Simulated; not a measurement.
Method: DFT PBE, scalar-relativistic, plane waves, PAW. Settings: cutoff 420 eV, Γ-centred meshes spaced at most about 0.3 Å⁻¹ (2π included), Gaussian smearing. No spin polarisation.

These are static total energies at zero pressure.

Compare these two cells of LuIn2BrO2, each relaxed at this level.

A.

```
CELL_PARAMETERS angstrom
4.44278 0.00000 0.00000
0.00000 4.44278 0.00000
0.00000 0.00000 6.41520
ATOMIC_POSITIONS crystal
Lu 0.50000 0.50000 0.00000
In 0.00000 0.00000 0.25281
In 0.00000 0.00000 0.74719
Br 0.50000 0.50000 0.50000
O 0.00000 0.50000 0.00000
O 0.50000 0.00000 0.00000
```

B.

```
CELL_PARAMETERS angstrom
3.50594 0.00000 0.00000
-1.75297 3.03624 0.00000
0.00000 0.00000 11.28675
ATOMIC_POSITIONS crystal
Lu 0.00000 0.00000 0.50000
In 0.66667 0.33333 0.21718
In 0.33333 0.66667 0.78282
Br 0.00000 0.00000 0.00000
O 0.66667 0.33333 0.59539
O 0.33333 0.66667 0.40461
```

Question: Which is lower in energy, and by how much?

Answer: B is lower, by 61 meV/atom. A has space group P4/mmm (No. 123), 21.1 Å³/atom and a gap of 0.08 eV on its mesh; B has space group P-3m1 (No. 164), 20.0 Å³/atom and a gap of 0.08 eV. The shortest distance is 2.22 Å (Lu–O) in A and 2.29 Å (Lu–O) in B. The denser one is the lower, and pressure would at first widen the difference. In A, around Lu lie 4 O at 2.22 Å, 2 Br at 3.21 Å and 8 In at 3.54 Å; In has 4 O at 2.75 Å, 2 In at 3.17–3.24 Å, 4 Br at 3.52 Å and 4 Lu at 3.54 Å; around Br lie 2 Lu at 3.21 Å and 8 In at 3.52 Å; around O lie 2 Lu at 2.22 Å and 4 In at 2.75 Å. In B, Lu is surrounded by 6 O at 2.29 Å, 6 Lu at 3.51 Å and 6 In at 3.78 Å; In has 3 O at 2.93 Å, 3 Br at 3.18 Å, 6 In at 3.51 Å and 3 Lu at 3.78 Å; Br has 6 In at 3.18 Å and 6 Br at 3.51 Å; O is surrounded by 3 Lu at 2.29 Å and 3 In at 2.93 Å. Both come from invented guesses. The lowest form computed isn't among them: it has space group P4mm (No. 99), 22.2 Å³/atom and lies 74 meV/atom below the best shown.

Cells relaxed within their symmetry can be saddle points. Some types were kept out of the candidates beforehand, so the set may lack a known form.
